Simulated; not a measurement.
SrCaF4 (fluorite sites, R-3m): zone-centre phonons and dielectric response

Perturbation theory with PBEsol in a plane-wave code on the PBEsol cell, ground state and force constants on a 6×6×6 mesh. All values are calculated for a non-magnetic cell, which may be hypothetical.

The symmetry is R-3m (No. 166, trigonal); a = 3.962 Å, c = 19.320 Å in the conventional setting, 14.59 Å³ an atom. Around Sr lie 8 F at 2.45–2.49 Å; around F lie 3 Ca at 2.40 Å and 1 Sr at 2.49 Å; around F lie 1 Ca at 2.33 Å and 3 Sr at 2.45 Å; around Ca lie 8 F at 2.33–2.40 Å.

```
Sr F Ca
1.0
     1.98083    1.14363    6.44009
    -1.98083    1.14363    6.44009
     0.00000   -2.28726    6.44009
Sr F Ca
1 4 1
Direct
  0.00000 0.00000 0.00000
  0.12903 0.12903 0.12903
  0.37927 0.37927 0.37927
  0.62073 0.62073 0.62073
  0.87097 0.87097 0.87097
  0.50000 0.50000 0.50000
```

Optical modes without the longitudinal term:

| ω (cm⁻¹) | degeneracy | IR intensity, summed over the level ((D/Å)²/amu) |
| --- | --- | --- |
| 115 | 2 | 0.02 |
| 203 | 1 | 4.27 |
| 204 | 2 | 18.31 |
| 256 | 1 | 6.43 |
| 259 | 2 | 0.00 |
| 262 | 2 | 5.20 |
| 297 | 1 | 0.00 |
| 300 | 2 | 0.00 |
| 308 | 1 | 1.24 |
| 324 | 1 | 0.00 |

The zone-centre optical frequencies run from 115 to 324 cm⁻¹, none imaginary (the rest of the zone wasn't tested). With the long-range field the highest mode reaches 434 cm⁻¹. Of the real levels 6 are infrared active, the strongest at 204 cm⁻¹.

The electronic dielectric tensor ε∞ is 2.31 along all three axes, to this precision. With the ions relaxed, ε⁰ is 8.6 along x and y, 7.5 along z. Born charges, averaged over directions: Sr +2.43, F -1.21 to -1.19, Ca +2.38 e. The program notes that the ground state's band table doesn't vouch for all the bands that the response reads.

For comparison, on the r2SCAN cell the mean ε∞ is 2.18 with r2SCAN (ground state on 6×6×6; least gap 7.62 eV).

Time and hardware: 7 timed runs behind this needed 6 to 46 s of wall time each (median 14 s), on 2 threads of AMD EPYC 7R13 (Zen 3), plus one NVIDIA H100 GPU for 2 of the runs. Of these: PBE band structure (6 atoms), 6 s on 2 threads; r2SCAN single point (6 atoms), 9.8 s on 2 threads; PBEsol relaxation (6 atoms), 12 s on 2 threads; PBE relaxation (6 atoms), 14 s on 2 threads; r2SCAN relaxation (6 atoms), 26 s on 2 threads; PBEsol phonon run, 40 s on one NVIDIA H100 GPU, with 2 threads. This isn't a like-for-like benchmark. The hosts were shared, and the program was a development build.
